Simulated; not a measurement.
Input

```yaml
crystal:
  lattice:
    - [14.0, 0.0, 0.0]
    - [0.0, 14.4, 0.0]
    - [0.0, 0.0, 14.8]
  atoms:
    - { symbol: Th, position: [0.5, 0.5, 0.5], spin: 0.01 }
  symmetry: { detect: false, time_reversal: true }
hamiltonian:
  xc: rpbe
  pseudopotentials:
    kind: paw
    paw:
      Th: "pseudopotentials/Th.paw"
basis:
  ecutwfc: 420
  fft_grid_basis: typed
kpoints:
  mp_grid: { grid: [1, 1, 1], shift: [0, 0, 0] }
magnetization:
  spin_polarized: true
scf:
  occupations: { method: fermi_dirac, width: 0.01 }
```

Terminal output

```
Warning: where an SCF of this run starts from atoms to list the orders of its open shells, Th (site 0, from 0) starts with 0.37 μB on its 5f shell, in the place of the 0.01 μB that the deck gives it: an open f shell starts with all that it can hold by Hund's first rule. To start from spheres of the given moment, type scf.initial_density.shell_occupations: []
Engine: dft, aarch64-unknown-linux-gnu
Pseudopotentials: kind: paw
Pseudopotential: Th, paw, valence charge 12, recommended cutoff 420 eV (normal) 
Functional definition: RPBE
  parameter kappa = 0.804
  parameter beta = 0.06672455060314922
  exchange = rpbe_x(kappa = kappa, mu = beta*pi^2/3)
  correlation = pbe_c(beta = beta)
Crystal: 1 atoms, lattice volume = 2983.680 Å³
Basis set: ecut = 420 eV, 58327 PW (Γ)
Bands: 11, of which v1, the nominal top of the filled ones, is band 6 counted from 1 (5 counted from 0)
Symmetry: 1 space group operations
k-points: 1
Non-local potential: Th, projectors of the file, l = 0: 3, l = 1: 2, l = 2: 2, l = 3: 3
PAW form: soft (Blöchl's): semilocal exchange-correlation on the pseudo side does not see the compensation charge
PAW frozen core: Th, regenerated for the run's functional, and the local potential with it (the file was generated under x = pbe(κ = 0.804, μ = 0.2195149727645171), c = pbe(β = 0.06672455060314922))
PAW one-centre angular grid: Th, 590 points (default); XC on 64 Gauss nodes
Initial density: superposition of atomic densities (neutral atoms: chi_scale 0, normalization atom)
Starting moments: Σ|m| = 0.01 μB on 1 of 1 site
Initial wavefunctions: pseudopotential atomic-orbital guess
Functional: x = rpbe, c = pbe(β = 0.06672455060314922)
iter 1 solved again at ethr=5.44e-6 eV; its pass at ethr=3.10e-3 eV (dr2=6.52e-4 eV) is discarded
SCF iter   1: F=—  HF=-13245.299051 eV  |F-HF|=—  |Δ(HF+E_count)|=         —  Δρ=2.13e-3 (↑2.13e-3 ↓2.13e-3)  dr2=5.80e-4  dr2_m=1.24e-1  M=1.997 μB ∫|m|=1.997 μB  β_m=0.30  ethr=5.44e-6  ⟨swp⟩=6.0  Hψ=648  notcnv=0
Mixer restart at iter 1: flushing history
automatic band count: the SCF goes on with 15 bands, as 11 were too few: the levels above may hold too much charge
automatic band count: the SCF goes on with 23 bands, as 15 were too few: the levels above may hold too much charge
spin=Collinear: Resta preconditioning applied to the charge; magnetization (m = ρ↑ − ρ↓) channel mixes plain (no charge-response kernel on spin).
SCF iter   2: F=—  HF=-13245.459314 eV  |F-HF|=—  |Δ(HF+E_count)|=   1.60e-1  Δρ=1.52e-3 (↑1.52e-3 ↓1.51e-3)  dr2=3.23e-4  dr2_m=6.28e-2  M=2.000 μB ∫|m|=2.000 μB  β_m=0.65  ethr=4.84e-6  ⟨swp⟩=7.0  Hψ=146  notcnv=0
...
SCF iter  49: F=—  HF=-13246.093198 eV  |F-HF|=—  |Δ(HF+E_count)|=   6.46e-2  Δρ=2.13e-4 (↑2.13e-4 ↓1.38e-4)  dr2=9.94e-4  dr2_m=6.08e-4  M=2.000 μB ∫|m|=2.694 μB  ethr=5.92e-6  ⟨swp⟩=17.0  Hψ=528  notcnv=0
SCF iter  50: F=—  HF=-13246.102252 eV  |F-HF|=—  |Δ(HF+E_count)|=   9.05e-3  Δρ=4.61e-5 (↑4.61e-5 ↓2.57e-5)  dr2=7.86e-5  dr2_m=2.28e-5  M=2.000 μB ∫|m|=2.811 μB  ethr=5.92e-6  ⟨swp⟩=12.0  Hψ=407  notcnv=0
SCF iter  51: F=—  HF=-13246.102723 eV  |F-HF|=—  |Δ(HF+E_count)|=   4.72e-4  Δρ=1.24e-5 (↑1.24e-5 ↓1.03e-5)  dr2=9.13e-6  dr2_m=1.96e-6  M=2.000 μB ∫|m|=2.821 μB  ethr=6.55e-7  ⟨swp⟩=9.5  Hψ=342  notcnv=0
SCF iter  52: F=—  HF=-13246.102811 eV  |F-HF|=—  |Δ(HF+E_count)|=   8.83e-5  Δρ=6.29e-6 (↑6.29e-6 ↓3.80e-6)  dr2=2.00e-6  dr2_m=4.52e-7  M=2.000 μB ∫|m|=2.822 μB  ethr=7.61e-8  ⟨swp⟩=7.5  Hψ=264  notcnv=0
SCF iter  53: F=—  HF=-13246.102851 eV  |F-HF|=—  |Δ(HF+E_count)|=   3.97e-5  Δρ=4.25e-6 (↑4.25e-6 ↓3.18e-6)  dr2=7.07e-7  dr2_m=2.43e-7  M=2.000 μB ∫|m|=2.821 μB  ethr=1.67e-8  ⟨swp⟩=7.5  Hψ=264  notcnv=0
SCF iter  54: F=—  HF=-13246.102884 eV  |F-HF|=—  |Δ(HF+E_count)|=   3.28e-5  Δρ=2.59e-6 (↑2.59e-6 ↓2.25e-6)  dr2=2.30e-7  dr2_m=9.43e-8  M=2.000 μB ∫|m|=2.821 μB  ethr=5.89e-9  ⟨swp⟩=7.5  Hψ=273  notcnv=0
SCF iter  55: F=—  HF=-13246.102890 eV  |F-HF|=—  |Δ(HF+E_count)|=   5.56e-6  Δρ=7.52e-7 (↑7.52e-7 ↓5.99e-7)  dr2=2.27e-8  dr2_m=7.53e-9  M=2.000 μB ∫|m|=2.821 μB  ethr=8.33e-10  ⟨swp⟩=6.0  Hψ=240  notcnv=0
SCF iter  56: F=-13246.102890 eV  HF=-13246.102890 eV  |F-HF|=1.59e-9  |Δ(HF+E_count)|=   1.73e-7  Δρ=2.78e-7 (↑2.78e-7 ↓1.63e-7)  dr2=2.33e-9  dr2_m=8.48e-10  M=2.000 μB ∫|m|=2.821 μB  ethr=1.89e-10  ⟨swp⟩=2.5  Hψ=171  notcnv=0
SCF iter  57: F=-13246.102890 eV  HF=-13246.102890 eV  |F-HF|=1.58e-9  |Δ(HF+E_count)|=  5.46e-12  Δρ=2.78e-7 (↑2.78e-7 ↓1.63e-7)  dr2=2.33e-9  dr2_m=8.48e-10  M=2.000 μB ∫|m|=2.821 μB  ethr=1.94e-11  ⟨swp⟩=1.0  Hψ=130  notcnv=0
SCF 1 converged in 57 iterations: F = -13246.102890 eV  dr2 = 2.33e-9
iteration 57: the least curvature of the free energy that was read at this close is 0.002 (0.095 in the run's own bands): near zero (its residual is 0.005), and the free energy falls along no way that was tried (none was if the reading's last walks met no value under 0.05)
at 1 of the mixer's solves, the last at iteration 47, it left a direction of its history that read negative out of its fit and stepped the other way along it
SCF converged after 57 iterations
Stability not told: the lowest value that the SCF's own minimisation read on its close, 6.7e-2 (residual 6.0e-3), is positive but too near zero to vouch for directions that it does not look along, and a probe of this close did not settle it: no lower mode is shown, and none is ruled out
Magnetization: 2.0000 μB (7.0000 up, 5.0000 down)
Absolute magnetization: 2.8286 μB (∫|ρ↑−ρ↓|, with the PAW one-centre terms)
Spin contamination: 0.4461 ħ² per cell (⟨S²⟩ above its minimum at these occupations)
Per-site moments (μB) at R_I (Å): [(1.999779309382593, 5.775)]
Free energy (F): -13246.102890 eV
Harris-Foulkes:  -13246.102890 eV  (|F-HF|=1.58e-9)
Internal energy: -13246.102890 eV  (E = F + TS)
E sigma→0 (E₀):  -13246.102890 eV
Entropy (-TS):   -0.000000 eV (-0.000 meV/atom)
Fermi energy:    -2.827313 eV
--- Per-component energies (eV) ---
  E_band       = -234.327706
  E_kinetic    = 217.742742
  E_local      = -1543.426819  (includes V_loc(G=0)·N_el)
  E_nonlocal   = 161.140161
  E_hartree    = 572.690118
  E_xc         = -382.501654
  E_vxc        = -167.728065  (∫ρ·V_xc dr)
  E_paw        = -12067.536904  (= ΣΔE_a)
  E_vpaw       = -47.436460  (= ΣTr[D̂ρ^β])
  E_aug_tail   = -0.000000  (compensation charges beyond the density's cutoff)
  E_ewald      = -204.172675
  E_core_change = -0.037858  (= ΣΔE_core)
  E_smearing   = -0.000000  (= −TS)
  E_closure    = 0.000000  (closes the sum)
  Σ components = -13246.102890   (vs F -13246.102890, Δ=0.00e0)
--- Band table (eV) ---
  k-point 0 ↑: bands = ["-44.4321", "-22.3206", "-22.2739", "-22.2715", "-4.0916", "-3.0099", "-3.0027", "-2.6544", "-2.6343", "-2.6188", "-2.5816", "-2.5389", "-2.4586", "-2.4477", "-2.3229", "-2.2468", "-2.1778", "-1.0541", "-1.0522", "-0.7564", "-0.1091", "0.4912", "0.4970"]
  k-point 0 ↓: bands = ["-44.0605", "-22.2734", "-21.4447", "-21.4284", "-3.7185", "-2.4853", "-2.4012", "-2.3915", "-2.1651", "-2.1452", "-2.0638", "-2.0599", "-2.0174", "-1.7428", "-1.7399", "-1.2334", "-1.2193", "-1.0305", "-0.4172", "-0.4142", "-0.0019", "0.6042", "0.6418"]
```

Launched by

```sh
dft run input.yaml --threads 4 --pin off --max-ram 8192MiB --backend cpu --events-out ev --progress --plain --runs-dir out
```

On 4 threads of Arm Neoverse V2 (shared host) this took about 83 s of wall time and 310 s of CPU time, with 1.6 GiB at the peak.
